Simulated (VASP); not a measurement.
A run of VASP 6.6.1 is set up as follows.

The input INCAR:

```
PREC = Accurate ; ENCUT = 520
EDIFF = 1E-6 ; ISMEAR = 0
SIGMA = 0.03 ; LREAL = F
LASPH = T ; NELM = 80
ALGO = Normal ; ISIF = 2
LWAVE = F ; LCHARG = T
LDIPOL = T ; IDIPOL = 3
DIPOL = 0.5 0.5 0.500 ; GGA = PE
LVHAR = T ; LVACPOTAV = T
KPAR = 8
```

File KPOINTS:

```
Automatic mesh
0
Gamma
  7 7 1
```

The input POSCAR:

```
Mg2Si                                   
1.0
    4.4967607000      0.0000000000      0.0000000000
   -2.2483804000      3.8943090000      0.0000000000
    0.0000000000      0.0000000000     30.5221313800
  Mg              Si            
    10     5
Direct
     0.0000000000000000    0.0000000000000000    0.2354892398363943
     0.3333330000000032    0.6666669999999968    0.2901465850941423
     0.6666669999999968    0.3333330000000032    0.3490282291473606
     0.0000000000000000    0.0000000000000000    0.4097696889815792
     0.3333330000000032    0.6666669999999968    0.4699397762371569
     0.6666669999999968    0.3333330000000032    0.5300569337628407
     0.0000000000000000    0.0000000000000000    0.5902303110184209
     0.3333330000000032    0.6666669999999968    0.6509717708526394
     0.6666669999999968    0.3333330000000032    0.7098534149058578
     0.0000000000000000    0.0000000000000000    0.7645107601636054
     0.6666669999999968    0.3333330000000032    0.2573435100551986
     0.3333330000000032    0.6666669999999968    0.3797877460532924
     0.0000000000000000    0.0000000000000000    0.5000000000000000
     0.6666669999999968    0.3333330000000032    0.6202122539467076
     0.3333330000000032    0.6666669999999968    0.7426531999448061
```

Potentials or basis: VASP PAW PBE potentials, release 64 (Mg, Si).

The run is started by

```sh
$ cat potpaw_PBE.64/Mg/POTCAR potpaw_PBE.64/Si/POTCAR > POTCAR
$ mpirun -np 8 vasp_std > vasp.out
```

Problem. Estimate the ionisation potential of the upper face.

Solution. 3.28 eV.

Problem. What does it give for the largest force?

Solution. 0.006 eV/Å.

Problem. Predict the band gap on the k mesh.

Solution. 0.47 eV, indirect (least direct gap 1.19 eV).

Forces on the atoms (eV/Å):
```
Mg   0.000  0.000  0.006
Mg   0.000  0.000  0.002
Mg   0.000  0.000  0.002
Mg   0.000  0.000 -0.006
Mg   0.000  0.000  0.002
Mg   0.000  0.000 -0.002
Mg   0.000  0.000  0.006
Mg   0.000  0.000 -0.002
Mg   0.000  0.000 -0.002
Mg   0.000  0.000 -0.006
Si   0.000  0.000 -0.002
Si   0.000  0.000  0.000
Si   0.000  0.000  0.000
Si   0.000  0.000  0.000
Si   0.000  0.000  0.002
```

PBE gaps usually lie below the measured ones, often by a third to a half.

Timing: the VASP run behind this took 96 s of wall time on 8 MPI ranks of AMD EPYC 7R13 (Zen 3). The host was shared, so the time is rough.
